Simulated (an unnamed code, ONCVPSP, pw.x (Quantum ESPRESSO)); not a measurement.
## pw.x on fcc O: one setting changed

Potential: optimised norm-conserving Vanderbilt (ONCV), ONCVPSP 4.0.1.1 (patched build), PBE; core [He], reference 2s2 2p4; waves: 2s: rc 0.80 bohr, ncon 3, nbas 7, qcut 10.3 1/bohr, 2 projectors, debl 0.4 Ha; 2p: rc 1.60 bohr, ncon 4, nbas 8, qcut 10.6 1/bohr, 2 projectors, debl 0.4 Ha; local part: polynomial inside 0.60 bohr (lpopt 5, dvloc0 6 Ha); core correction: Teter function, fcfact 4.5, rcfact 1.6. In the s channel the program set the typed energies aside and used -0.881, 0.250 Ha.

The reference run (k-mesh 18³, cutoffs 120/480 Ry, Fermi–Dirac 0.01 Ry, mixing_beta 0.4, conv_thr 1e-9, no spin) gives 0.11 GPa at 8.041 Å³/atom, where all-electron LAPW gives 0.14 GPa. This run, with its own iteration cap, changes tot_charge to 3, a wrong or extreme entry chosen on purpose.

```
&control
  calculation='scf', prefix='x', pseudo_dir='./', outdir='./tmp', tstress=.true., disk_io='none'
/
&system
  ibrav=0, nat=1, ntyp=1, ecutwfc=120, ecutrho=480, nbnd=10,
  occupations='smearing', smearing='fd', degauss=0.01, tot_charge=3
/
&electrons
  conv_thr=1e-09, mixing_beta=0.4, electron_maxstep=70
/
ATOMIC_SPECIES
O 1.0 O.UPF
CELL_PARAMETERS angstrom
  0.00000000 1.59010824 1.59010824
  1.59010824 0.00000000 1.59010824
  1.59010824 1.59010824 0.00000000
ATOMIC_POSITIONS crystal
O 0.0000 0.0000 0.0000
K_POINTS automatic
18 18 18 0 0 0
```

```bash
pw.x < O.scf.in > O.scf.out
```

How does the run end?

It converges in 10 iterations; the free energy moves by -921.2 meV/atom and the pressure by -922.04 GPa. The cell is charged against a uniform background, so energy and pressure depend on the zero of the potential and are not those of the crystal.

```
Message from routine setup:
     using ibrav=0 with symmetry is DISCOURAGED, use correct ibrav instead
     lattice parameter (alat)  =       4.2495  a.u.
     unit-cell volume          =      54.2634 (a.u.)^3
     number of electrons       =         3.00
     number of Kohn-Sham states=           10
     kinetic-energy cutoff     =     120.0000  Ry
     charge density cutoff     =     480.0000  Ry
     scf convergence threshold =      1.0E-09
     Exchange-correlation= PBE
     number of k points=   195  Fermi-Dirac smearing, width (Ry)=  0.0100
     iteration #  1     ecut=   120.00 Ry     beta= 0.40
     total energy              =     -33.07350236 Ry
     estimated scf accuracy    <       0.10978351 Ry
     iteration #  2     ecut=   120.00 Ry     beta= 0.40
     total energy              =     -33.05876083 Ry
     estimated scf accuracy    <       0.03014196 Ry
     iteration #  3     ecut=   120.00 Ry     beta= 0.40
     total energy              =     -33.06164773 Ry
     estimated scf accuracy    <       0.00005150 Ry
     [... 4 iterations left out ...]
     iteration #  8     ecut=   120.00 Ry     beta= 0.40
     total energy              =     -33.06165153 Ry
     estimated scf accuracy    <          2.5E-09 Ry
     iteration #  9     ecut=   120.00 Ry     beta= 0.40
     total energy              =     -33.06165153 Ry
     estimated scf accuracy    <          1.6E-09 Ry
     iteration # 10     ecut=   120.00 Ry     beta= 0.40
     the Fermi energy is    -4.8359 ev
!    total energy              =     -33.06165153 Ry
     estimated scf accuracy    <          1.9E-12 Ry
     smearing contrib. (-TS)   =      -0.00661677 Ry
     The total energy is F=E-TS. E is the sum of the following terms:
     one-electron contribution =      -2.78851717 Ry
     hartree contribution      =       1.89768411 Ry
     xc contribution           =      -4.69960505 Ry
     ewald contribution        =     -27.46459665 Ry
     convergence has been achieved in  10 iterations
          total   stress  (Ry/bohr**3)                   (kbar)     P=    -9219.31
     Message from routine punch:
     Nothing written, as per user request (disk_io='none')
```

The run took about 15 s on one core of a shared host (Intel(R) Xeon(R) 6975P-C, 192 threads, 1512 GiB, load 38).

The version of Quantum ESPRESSO was 7.5.
